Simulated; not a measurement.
# Monolayer TiO2 (1H type, a generated structure): simulated STM

The task: relax monolayer TiO2 (1H type, a generated structure) and compute the vacuum tail of its states by energy, as an STM tip samples it.

Program: an electronic-structure code. Level of theory: DFT PBE+D3(BJ), scalar-relativistic, plane waves, PAW. These are calculated values, not measurements.

## 1. The starting structure

It takes space group P-6m2 (No. 187, hexagonal). Conventional cell: a = 2.900 Å, b = 2.900 Å, c = 20.722 Å, α = 90.00°, β = 90.00°, γ = 120.00°. Around Ti (site symmetry -6m2) lie 6 O at 2.16 Å. O (site symmetry 3m) is surrounded by 3 Ti at 2.16 Å.

As a file:

```cif
data_structure
_symmetry_space_group_name_H-M 'P-6m2'
_symmetry_Int_Tables_number 187
_cell_length_a 2.8996
_cell_length_b 2.8996
_cell_length_c 20.7222
_cell_angle_alpha 90.000
_cell_angle_beta 90.000
_cell_angle_gamma 120.000
_cell_volume 150.88
loop_
_atom_site_label
_atom_site_type_symbol
_atom_site_symmetry_multiplicity
_atom_site_Wyckoff_symbol
_atom_site_fract_x
_atom_site_fract_y
_atom_site_fract_z
_atom_site_occupancy
Ti1 Ti 1 b 0.00000 0.00000 0.50000 1
O1 O 2 h 0.33333 0.66667 0.56568 1
```

Free-standing sheet.

## 2. Relaxing the sheet and its cell in the plane

File input.yaml:

```yaml
crystal:
  lattice:
    - [2.8996016, 0.0, 0.0]
    - [-1.4498008, 2.51112865, 0.0]
    - [0.0, 0.0, 20.7222090643]
  atoms:
    - { symbol: Ti, position: [0.0, 0.0, 0.5], spin: 1.0 }
    - { symbol: O, position: [0.33333333, 0.66666667, 0.5656833703] }
    - { symbol: O, position: [0.33333333, 0.66666667, 0.4343166297] }
basis:
  ecutwfc: 420.0
  fft_grid_basis: typed
kpoints:
  mp_grid: { grid: [15, 15, 1] }
hamiltonian:
  xc: pbe
  dispersion: d3bj
scf:
  occupations: { method: gaussian, width: 0.05 }
output:
  forces: true
  eigenvalues: true
  populations: true
  stress: true
efield:
  axis: 3
  dipole_correction: true
  ramp_width: 0.04
magnetization:
  spin_polarized: true
relax:
  adjacent_minimum: "off"
  f_tol: 0.02
  max_steps: 60
  cell: { fix: [c, alpha, beta], stress_tol: 0.05 }
```

On the command line:

```sh
$ dft run input.yaml --threads 1 --pin off --max-ram 2211MiB --backend cpu --events-out ev --progress --plain --runs-dir out
```

What it wrote:

```text
Warning: RAYON_NUM_THREADS=1 ignored (pool sized by the plan → 1); use --threads N
Engine: dft, x86_64-unknown-linux-gnu
Pseudopotentials: kind: paw
Pseudopotential: Ti, paw, valence charge 12, recommended cutoff 420 eV (normal), Ti.paw
Pseudopotential: O, paw, valence charge 6, recommended cutoff 420 eV (normal), O.paw
Functional definition: PBE
  parameter kappa = 0.804
  parameter beta = 0.06672455060314922
  exchange = pbe_x(kappa = kappa, mu = beta*pi^2/3)
  correlation = pbe_c(beta = beta)
Crystal: 3 atoms, lattice volume = 150.884 Å³
Basis set: ecut = 420 eV, 2925 PW (Γ), exchange–correlation on 40×40×288 points (8 copies of the dense FFT grid, shifted against one another)
Bands: 17, of which v1, the nominal top of the filled ones, is band 12 counted from 1 (11 counted from 0)
Symmetry: 6 space group operations
k-points: 27 of 225 (time reversal used)
Non-local potential: Ti, projectors of the file, l = 0: 3, l = 1: 2, l = 2: 3, l = 3: 1
Non-local potential: O, projectors of the file, l = 0: 2, l = 1: 2, l = 2: 1
PAW form: soft (Blöchl's): semilocal exchange-correlation on the pseudo side does not see the compensation charge
PAW one-centre angular grid: Ti, 590 points (default); XC on 64 Gauss nodes
PAW one-centre angular grid: O, 110 points (default); XC on 64 Gauss nodes
Initial density: superposition of atomic densities (neutral atoms: chi_scale 0, normalization atom)
Starting moments: Σ|m| = 1 μB on 1 of 3 sites
Initial wavefunctions: pseudopotential atomic-orbital guess
Functional: x = pbe(κ = 0.804, μ = 0.2195149727645171), c = pbe(β = 0.06672455060314922)
SCF iter   1: F=—  HF=-3638.726013 eV  |F-HF|=—  |Δ(HF+E_count)|=         —  Δρ=5.14e-2 (↑5.14e-2 ↓4.13e-2)  dr2=1.58e1  dr2_m=3.60e-1  M=0.000 μB ∫|m|=0.397 μB  β_m=0.30  ethr=3.10e-3  p=0.000 e·Å  D=3.80e-14 V/Å  ΔV_dip=-0.00 eV  dr2_dipole=3.53e-8  V_vac-E_F(+/−)=10.39/10.39 eV  ⟨swp⟩=7.1  Hψ=5255  notcnv=0
Mixer restart at iter 1: flushing history
efield: sawtooth ramp at fractional position 0.9800 (placed from the atoms, in the widest stretch of the axis that holds none; the zero of the levels goes with the place), width 0.0400; the density the first Hamiltonian is built on has a dipole p = 0.000 e·Å; the dipole correction subtracts the counter field D = 3.80e-14 V/Å, which shifts the + side's vacuum level by -0.00 eV against the − side's; the planar-averaged density in the ramp window peaks in size at 6.2e-6 e/Å³
preconditioner: auto → none  [insulator: Δε(μ)=2.737 eV  Ē_g=10.670 eV  σ=0.050 eV  W_gap=1.00  n_scr=12 (ndim 8)  ℏωp=12.1 eV  f_vac=0.718  D(μ)=0.00/eV (n_scr^D=0)  ε∞_Penn≈2.3]
SCF iter   2: F=—  HF=-3636.030148 eV  |F-HF|=—  |Δ(HF+E_count)|=    2.70e0  Δρ=2.54e-2 (↑2.54e-2 ↓2.51e-2)  dr2=3.93e0  dr2_m=1.23e-1  M=0.000 μB ∫|m|=0.612 μB  β_m=0.30  ethr=3.10e-3  p=-0.000 e·Å  D=-8.73e-5 V/Å  ΔV_dip=0.00 eV  dr2_dipole=7.88e-7  V_vac-E_F(+/−)=10.23/10.23 eV  ⟨swp⟩=4.6  Hψ=2989  notcnv=0  defer=54  κ⁻¹=1.0e0(r=1)
SCF iter   3: F=—  HF=-3635.974483 eV  |F-HF|=—  |Δ(HF+E_count)|=   5.57e-2  Δρ=1.28e-2 (↑1.28e-2 ↓1.00e-2)  dr2=2.31e-1  dr2_m=9.78e-2  M=0.000 μB ∫|m|=0.493 μB  β_m=0.30  ethr=3.10e-3  p=0.000 e·Å  D=1.94e-4 V/Å  ΔV_dip=-0.00 eV  dr2_dipole=3.35e-6  V_vac-E_F(+/−)=9.63/9.63 eV  ⟨swp⟩=3.4  Hψ=2204  notcnv=0  defer=51  κ⁻¹=3.0e-3(r=2)
SCF iter   4: F=—  HF=-3636.062468 eV  |F-HF|=—  |Δ(HF+E_count)|=         —  Δρ=1.03e-2 (↑4.71e-3 ↓1.03e-2)  dr2=8.69e-2  dr2_m=6.23e-2  M=0.000 μB ∫|m|=0.135 μB  β_m=0.30  ethr=9.62e-4  p=-0.001 e·Å  D=-1.66e-3 V/Å  ΔV_dip=0.03 eV  dr2_dipole=4.42e-5  V_vac-E_F(+/−)=8.81/8.77 eV  ⟨swp⟩=2.0  Hψ=1589  notcnv=0  defer=51  κ⁻¹=3.0e-3(r=2)
SCF iter   5: F=—  HF=-3636.066242 eV  |F-HF|=—  |Δ(HF+E_count)|=   3.77e-3  Δρ=6.06e-3 (↑3.95e-3 ↓6.06e-3)  dr2=1.07e-2  dr2_m=3.19e-2  M=0.000 μB ∫|m|=0.104 μB  β_m=0.30  ethr=3.62e-4  p=0.001 e·Å  D=1.24e-3 V/Å  ΔV_dip=-0.03 eV  dr2_dipole=2.45e-5  V_vac-E_F(+/−)=8.69/8.71 eV  ⟨swp⟩=2.4  Hψ=1375  notcnv=0  defer=51  κ⁻¹=2.5e-4(r=3)
SCF iter   6: F=—  HF=-3636.076185 eV  |F-HF|=—  |Δ(HF+E_count)|=   9.94e-3  Δρ=2.58e-3 (↑2.58e-3 ↓8.57e-4)  dr2=9.28e-3  dr2_m=3.24e-3  M=0.000 μB ∫|m|=0.046 μB  β_m=0.30  ethr=4.44e-5  p=-0.004 e·Å  D=-5.14e-3 V/Å  ΔV_dip=0.11 eV  dr2_dipole=3.96e-4  V_vac-E_F(+/−)=8.73/8.63 eV  ⟨swp⟩=2.2  Hψ=1794  notcnv=0  defer=51  κ⁻¹=1.1e-4(r=4)
SCF iter   7: F=—  HF=-3636.075234 eV  |F-HF|=—  |Δ(HF+E_count)|=   9.50e-4  Δρ=1.76e-3 (↑1.76e-3 ↓6.26e-4)  dr2=3.25e-3  dr2_m=1.45e-3  M=0.000 μB ∫|m|=0.034 μB  β_m=0.30  ethr=3.87e-5  p=0.001 e·Å  D=7.25e-4 V/Å  ΔV_dip=-0.02 eV  dr2_dipole=9.03e-6  V_vac-E_F(+/−)=8.70/8.72 eV  ⟨swp⟩=2.2  Hψ=1259  notcnv=0  defer=51  κ⁻¹=1.1e-5(r=5)
SCF iter   8: F=—  HF=-3636.074331 eV  |F-HF|=—  |Δ(HF+E_count)|=   9.04e-4  Δρ=7.18e-4 (↑3.89e-4 ↓7.18e-4)  dr2=4.85e-4  dr2_m=3.81e-4  M=0.000 μB ∫|m|=0.020 μB  β_m=0.30  ethr=1.36e-5  p=-0.000 e·Å  D=-2.29e-4 V/Å  ΔV_dip=0.00 eV  dr2_dipole=7.31e-7  V_vac-E_F(+/−)=8.76/8.76 eV  ⟨swp⟩=2.9  Hψ=2012  notcnv=0  defer=51  κ⁻¹=5.2e-6(r=6)
SCF iter   9: F=—  HF=-3636.074586 eV  |F-HF|=—  |Δ(HF+E_count)|=   2.55e-4  Δρ=2.32e-4 (↑2.17e-4 ↓2.32e-4)  dr2=2.46e-4  dr2_m=2.90e-5  M=0.000 μB ∫|m|=0.004 μB  β_m=0.30  ethr=2.02e-6  p=-0.000 e·Å  D=-4.48e-6 V/Å  ΔV_dip=0.00 eV  dr2_dipole=2.29e-10  V_vac-E_F(+/−)=8.75/8.75 eV  ⟨swp⟩=2.1  Hψ=1365  notcnv=0  defer=51  κ⁻¹=2.2e-7(r=7)
SCF iter  10: F=—  HF=-3636.074580 eV  |F-HF|=—  |Δ(HF+E_count)|=   5.87e-6  Δρ=7.24e-5 (↑5.88e-5 ↓7.24e-5)  dr2=6.26e-6  dr2_m=1.76e-6  M=0.000 μB ∫|m|=0.002 μB  β_m=0.30  ethr=1.02e-6  p=-0.000 e·Å  D=-4.56e-6 V/Å  ΔV_dip=0.00 eV  dr2_dipole=3.89e-10  V_vac-E_F(+/−)=8.74/8.74 eV  ⟨swp⟩=2.4  Hψ=1346  notcnv=0  defer=51  κ⁻¹=2.6e-8(r=8)
SCF iter  11: F=—  HF=-3636.074588 eV  |F-HF|=—  |Δ(HF+E_count)|=   7.85e-6  Δρ=1.02e-4 (↑1.02e-4 ↓6.11e-5)  dr2=5.65e-5  dr2_m=6.96e-7  M=0.000 μB ∫|m|=0.001 μB  β_m=0.30  ethr=2.61e-8  p=0.000 e·Å  D=9.59e-6 V/Å  ΔV_dip=-0.00 eV  dr2_dipole=2.16e-9  V_vac-E_F(+/−)=8.73/8.73 eV  ⟨swp⟩=3.1  Hψ=1855  notcnv=0  defer=51  κ⁻¹=2.3e-8(r=8)
SCF iter  12: F=—  HF=-3636.074587 eV  |F-HF|=—  |Δ(HF+E_count)|=   1.09e-6  Δρ=1.15e-5 (↑3.31e-6 ↓1.15e-5)  dr2=4.09e-7  dr2_m=5.22e-8  M=0.000 μB ∫|m|=0.000 μB  β_m=0.30  ethr=2.61e-8  p=-0.000 e·Å  D=-1.19e-5 V/Å  ΔV_dip=0.00 eV  dr2_dipole=2.36e-9  V_vac-E_F(+/−)=8.74/8.74 eV  ⟨swp⟩=2.0  Hψ=1568  notcnv=0  defer=51  κ⁻¹=1.9e-7(r=8)
SCF iter  13: F=—  HF=-3636.074587 eV  |F-HF|=—  |Δ(HF+E_count)|=   9.36e-8  Δρ=4.33e-6 (↑3.25e-6 ↓4.33e-6)  dr2=6.20e-8  dr2_m=4.21e-9  M=0.000 μB ∫|m|=0.000 μB  β_m=0.30  ethr=1.71e-9  p=0.000 e·Å  D=2.31e-6 V/Å  ΔV_dip=-0.00 eV  dr2_dipole=5.78e-11  V_vac-E_F(+/−)=8.74/8.74 eV  ⟨swp⟩=3.3  Hψ=1931  notcnv=0  defer=51  κ⁻¹=1.1e-7(r=8)
SCF iter  14: F=—  HF=-3636.074587 eV  |F-HF|=—  |Δ(HF+E_count)|=   2.07e-9  Δρ=1.25e-6 (↑1.25e-6 ↓1.21e-6)  dr2=1.63e-9  dr2_m=1.36e-9  M=0.000 μB ∫|m|=0.000 μB  β_m=0.30  ethr=2.58e-10  p=0.000 e·Å  D=1.20e-6 V/Å  ΔV_dip=-0.00 eV  dr2_dipole=1.95e-11  V_vac-E_F(+/−)=8.74/8.74 eV  ⟨swp⟩=3.0  Hψ=1659  notcnv=0  defer=51  κ⁻¹=2.1e-7(r=8)
SCF iter  15: F=—  HF=-3636.074587 eV  |F-HF|=—  |Δ(HF+E_count)|=   4.64e-9  Δρ=3.89e-7 (↑3.38e-7 ↓3.89e-7)  dr2=1.15e-10  dr2_m=1.16e-10  M=0.000 μB ∫|m|=0.000 μB  β_m=0.30  ethr=6.78e-12  p=0.000 e·Å  D=1.73e-7 V/Å  ΔV_dip=-0.00 eV  dr2_dipole=5.32e-13  V_vac-E_F(+/−)=8.74/8.74 eV  ⟨swp⟩=3.1  Hψ=1709  notcnv=0  defer=51  κ⁻¹=3.2e-8(r=8)
SCF iter  16: F=—  HF=-3636.074587 eV  |F-HF|=—  |Δ(HF+E_count)|=  5.02e-10  Δρ=2.14e-7 (↑1.93e-7 ↓2.14e-7)  dr2=7.73e-11  dr2_m=4.06e-11  M=0.000 μB ∫|m|=0.000 μB  β_m=0.30  ethr=1.00e-12  p=-0.000 e·Å  D=-6.78e-8 V/Å  ΔV_dip=0.00 eV  dr2_dipole=4.43e-13  V_vac-E_F(+/−)=8.74/8.74 eV  ⟨swp⟩=7.8  Hψ=4073  notcnv=0  κ⁻¹=6.6e-8(r=8)
SCF iter  17: F=-3636.074587 eV  HF=-3636.074587 eV  |F-HF|=1.14e-11  |Δ(HF+E_count)|=  1.77e-10  Δρ=8.43e-8 (↑8.43e-8 ↓7.64e-8)  dr2=8.84e-12  dr2_m=6.39e-12  M=0.000 μB ∫|m|=0.000 μB  ethr=1.00e-12  p=-0.000 e·Å  D=-6.02e-8 V/Å  ΔV_dip=0.00 eV  dr2_dipole=5.78e-13  V_vac-E_F(+/−)=8.74/8.74 eV  ⟨swp⟩=2.0  Hψ=1739  notcnv=0
WARN: the starting moments were not kept: the SCF closed with an absolute magnetisation of 3.8e-6 μB, where they sum to 1 μB in size (1 site). That is at most 0.1 of that sum. Measured as dr2_m measures the in/out step, that magnetisation stands 2.5e-12 eV from none, at or under the dr2_threshold of 1.0e-7 eV: it is no larger than a step whose dr2_m would equal this threshold. The system may hold no moment; this SCF shows only that its start led to no more than that. To try another start: raise the starting moments (crystal.atoms[].spin, magnetization.per_species, magnetization.initial_magnetization, or on a non-collinear deck that types none of these the spinor_matrix: blocks that start its atoms; where the total moment is fixed, keep their sum and leave initial_magnetization as it is; typed ones take the place of any that the run laid by itself, positive ones on a crystal's lanthanoids without a Hubbard term where scf.initial_density.shell_occupations: [] is typed) or, if the notice of its spin-set hold's release reads "site moments contracting" or "site moments show no strong build", lengthen the hold (scf.mixing.spin_hold: { on: { confirm: 4 } }). Each may lead to a state that holds a moment. A second SCF, from the converged charge density, with the starting moments and any scf.initial_density.shell_occupations laid on it anew, would have followed, and was not run: the deck does not ask for one (magnetization.retry_lost_moments is false, the default). To let it run, set magnetization.retry_lost_moments: true and run the deck again, where that key's refused combinations let it; where memory then withholds it, that run's warning says so.
SCF 1 converged in 17 iterations: F = -3636.074587 eV  dr2 = 8.84e-12
relax step   1: F+E_penalty+E_count = -3636.07458712 eV  Δ(F+E_penalty+E_count) = +0.000e0 eV  max|allowed force component| = 4.779e0 eV/Å  Δτ_max = 0.0000 Å  P = -6.126 GPa  Ω = 150.884 Å³  fix = [c, alpha, beta]  reactions: c -13.817 GPa  (17 SCF iters, dr2 threshold 1.00e-7 eV, accepted)
[... 21 lines left out ...]
relax step   2: F+E_penalty+E_count = -3637.29655365 eV  Δ(F+E_penalty+E_count) = -1.222e0 eV  max|allowed force component| = 1.246e0 eV/Å  Δτ_max = 0.1948 Å  P = -2.561 GPa  Ω = 152.776 Å³  energy of the carried Pulay correction = -1.877e-3 eV  fix = [c, alpha, beta]  reactions: c -3.070 GPa  (11 SCF iters, dr2 threshold 3.00e-7 eV, accepted)
[... 20 lines left out ...]
relax step   3: F+E_penalty+E_count = -3637.35911874 eV  Δ(F+E_penalty+E_count) = -6.257e-2 eV  max|allowed force component| = 9.250e-1 eV/Å  Δτ_max = 0.0651 Å  P = +1.609 GPa  Ω = 145.960 Å³  energy of the carried Pulay correction = +4.997e-3 eV  fix = [c, alpha, beta]  reactions: c +2.262 GPa  (13 SCF iters, dr2 threshold 3.00e-7 eV, accepted)
[... 19 lines left out ...]
relax step   4: F+E_penalty+E_count = -3637.38809324 eV  Δ(F+E_penalty+E_count) = -2.897e-2 eV  max|allowed force component| = 9.370e-2 eV/Å  Δτ_max = 0.0299 Å  P = +0.097 GPa  Ω = 147.251 Å³  energy of the carried Pulay correction = +3.671e-3 eV  fix = [c, alpha, beta]  reactions: c -0.213 GPa  (12 SCF iters, dr2 threshold 3.00e-7 eV, accepted)
[... 16 lines left out ...]
relax step   5: F+E_penalty+E_count = -3637.38815235 eV  Δ(F+E_penalty+E_count) = -5.911e-5 eV  max|allowed force component| = 4.413e-3 eV/Å  Δτ_max = 0.0043 Å  P = -0.027 GPa  Ω = 148.068 Å³  energy of the carried Pulay correction = +2.838e-3 eV  fix = [c, alpha, beta]  reactions: c +0.023 GPa  (10 SCF iters, dr2 threshold 3.00e-7 eV, accepted)
[... 15 lines left out ...]
relax step   6: F+E_penalty+E_count = -3637.38830395 eV  Δ(F+E_penalty+E_count) = -1.516e-4 eV  max|allowed force component| = 4.419e-4 eV/Å  Δτ_max = 0.0003 Å  P = +0.003 GPa  Ω = 147.941 Å³  energy of the carried Pulay correction = +2.967e-3 eV  fix = [c, alpha, beta]  reactions: c +0.012 GPa  (9 SCF iters, dr2 threshold 6.80e-9 eV, accepted)
[... 16 lines left out ...]
relax step   7: F+E_penalty+E_count = -3637.38578890 eV  Δ(F+E_penalty+E_count) = +2.515e-3 eV  max|allowed force component| = 8.477e-4 eV/Å  Δτ_max = 0.0000 Å  P = -0.031 GPa  Ω = 147.941 Å³  fix = [c, alpha, beta]  reactions: c -0.005 GPa  stress off target by 4.36e-2 GPa on what of the cell is left free  SCF on the basis re-selected at this cell (its energy is not comparable with the rows above)  (10 SCF iters)
basis re-selected at this cell: Δ(F+E_penalty+E_count) = +2.515e-3 eV, ΔP = -0.034 GPa vs the last step (what re-selecting the basis moved, of the pressure what is left beyond the Pulay correction that the steps carried, after the strain that the cell walked since its last selection, with what the two solves' SCF thresholds leave and, on support functions, any second-order correction that the steps lacked; it is no measure of the basis error at this ecutwfc). This SCF's stress stands 4.36e-2 GPa from its target on what of the cell is left free (relax.cell.stress_tol is 5.00e-2 GPa) and its largest allowed force component is 8.48e-4 eV/Å (relax.f_tol is 2.00e-2 eV/Å): within both
SCF converged after 10 iterations
Stability not checked: this state was not tested for a lower state beside it, because the mixer in use, unlike msr1, does not test its closes by its own steps (another_mixer; see scf.mixing.algorithm and scf.lower_state_search)
Magnetization: 0.0000 μB (12.0000 up, 12.0000 down)
Absolute magnetization: 0.0000 μB (∫|ρ↑−ρ↓|, with the PAW one-centre terms)
Spin contamination: 0.0000 ħ² per cell (⟨S²⟩ above its minimum at these occupations)
Per-site moments (μB) at R_I (Å): [(2.0478865280248917e-9, 0.8268936109610215), (-1.517918720784993e-9, 0.8268936109610215), (-1.865857511905029e-9, 0.8268936198991621)]
Free energy (F): -3637.385789 eV
Harris-Foulkes:  -3637.385789 eV  (|F-HF|=6.37e-12)
Internal energy: -3637.385789 eV  (E = F + TS)
E sigma→0 (E₀):  -3637.385789 eV
Fermi energy:    -4.251943 eV
Dipole field:    D = -0.000000 V/Å  (p = -0.000000 e·Å, saw-weighted, corrected)
Work function:   Φ+ = 7.9325 eV   Φ− = 7.9326 eV
Levels:          The Fermi level and band energies are counted from a zero that moves with the ramp; work functions are not
--- Per-component energies (eV) ---
  E_band       = -524.522417
  E_kinetic    = 622.232721
  E_local      = -19514.151030  (includes V_loc(G=0)·N_el)
  E_nonlocal   = 99.778130
  E_hartree    = 9408.677527
  E_xc         = -245.870896
  E_vxc        = -311.316381  (∫ρ·V_xc dr)
  E_paw        = -1361.113724  (= ΣΔE_a)
  E_vpaw       = -238.425688  (= ΣTr[D̂ρ^β])
  E_aug_tail   = 0.005003  (compensation charges beyond the density's cutoff)
  E_efield     = 0.000000  (sawtooth field / dipole correction)
  E_vefield    = 0.000000  (∫n·V_field dr)
  E_ewald      = 7353.487079
  E_disp       = -0.430598  (pairwise vdW)
  E_smearing   = -0.000000  (= −TS)
  E_closure    = -0.000000  (closes the sum)
  Σ components = -3637.385789   (vs F -3637.385789, Δ=0.00e0)
--- Forces (eV/Å), atoms counted from 1 ---
  atom   1  Ti    -0.00000000    -0.00000000    -0.00000060
  atom   2  O      0.00000000    -0.00000000    -0.00084708
  atom   3  O      0.00000000    -0.00000000     0.00084769
  max |Σ_I F_I| component: 5.14e-9 eV/Å
--- Stress (GPa, compression-positive) ---
       -0.043554       0.000000       0.000000
        0.000000      -0.043554       0.000000
        0.000000       0.000000      -0.004601
  P = ⅓ Tr σ = -0.0306 GPa (-0.306 kbar)
--- Band table (eV; the first three rows and the last of 54) ---
  k-point 0 ↑: bands = ["-61.5596", "-37.7610", "-37.5338", "-37.5338", "-22.8147", "-20.9894", "-9.3408", "-7.7624", "-7.7624", "-6.4302", "-6.4302", "-5.1264", "-1.7080", "-0.6103", "-0.6103", "-0.5876", "-0.5876"]
  k-point 1 ↑: bands = ["-61.5549", "-37.7531", "-37.5676", "-37.5403", "-22.7653", "-20.9951", "-9.2827", "-7.8670", "-7.7066", "-6.5485", "-6.4995", "-5.0628", "-1.8583", "-0.6508", "-0.6083", "-0.5320", "-0.5282"]
  k-point 2 ↑: bands = ["-61.5418", "-37.7307", "-37.6621", "-37.5587", "-22.6266", "-21.0112", "-9.1406", "-8.1065", "-7.5479", "-6.8281", "-6.6852", "-4.9573", "-2.2362", "-0.7041", "-0.6641", "-0.4190", "-0.3072"]
  k-point 26 ↓: bands = ["-61.4375", "-38.1253", "-37.9515", "-37.5519", "-21.5824", "-21.1171", "-9.3290", "-7.9982", "-7.9897", "-7.8737", "-6.5810", "-5.2996", "-3.4877", "-1.8524", "0.1019", "0.1662", "1.1664"]
--- Relaxed structure (6 steps of the walk, 6 accepted, 1 SCFs on fresh bases) ---
  F+E_penalty+E_count = -3637.38578890 eV   max|allowed force component| = 8.477e-4 eV/Å   (the final SCF, on the basis selected at the relaxed cell)
  cell:  # Å, volume = 147.9408 Å³
    - [2.8711813231224985, 0.0, 8.224367950948595e-82]
    - [-1.4355906615612493, 2.4865159646955006, -9.738960056684437e-81]
    - [5.877603046603171e-81, -7.697391883720979e-80, 20.7222090643]
  atoms:
    - { symbol: Ti, position: [3.7007435085670654e-17, 3.289549685743081e-17, 0.5000000006198779] }
    - { symbol: O, position: [0.3333333333333334, 0.6666666666666669, 0.5543938074508323] }
    - { symbol: O, position: [0.3333333333333335, 0.6666666666666669, 0.4456061919292901] }
--- Löwdin populations: 3 sites ---
  site symbol       q [e]    m [muB]
     0     Ti     10.7318     0.0000
     1      O      6.5787    -0.0000
     2      O      6.5787    -0.0000
  spilling = 0.004614 (of n_electrons = 24.000000)
```

It took 2.3 min on 1 thread of Intel Xeon Platinum 8259CL at 2.50GHz (Skylake/Cascade Lake), shared host; peak memory 0.52 GiB.

The steps of the relaxation:

| step | energy from step 1 (eV/cell) | largest force component (eV/Å) |
| --- | --- | --- |
| 1 | 0.0000 | 4.7790 |
| 2 | -1.2220 | 1.2457 |
| 3 | -1.2845 | 0.9250 |
| 4 | -1.3135 | 0.0937 |
| 5 | -1.3136 | 0.0044 |
| 6 | -1.3137 | 0.0004 |
| 7 | -1.3112 | 0.0008 |

Step 1 is the start. Step 7 repeats the geometry before it on a plane-wave basis chosen anew for that cell, so its energy need not be comparable with the rows above.

|  | before | after | change |
| --- | --- | --- | --- |
| a (Å) | 2.900 | 2.871 | -1.0 % |
| b (Å) | 2.900 | 2.871 | -1.0 % |
| γ (°) | 120.00 | 120.00 | +0.0 % |
| thickness between outer atoms (Å) | 2.722 | 2.254 | -17.2 % |

The cell repeats along c, and a dipole correction in the vacuum removes the field between the copies.

From the log: gap on the mesh 1.24 eV.

## 3. The cell for the images

Clean surface before relaxation. Its planes from the bottom up:

```csv
plane,atoms per cell,height over the lowest (Å)
1,O,0.00
2,Ti,1.13
3,O,2.25
```

[end of part 1 of 2]
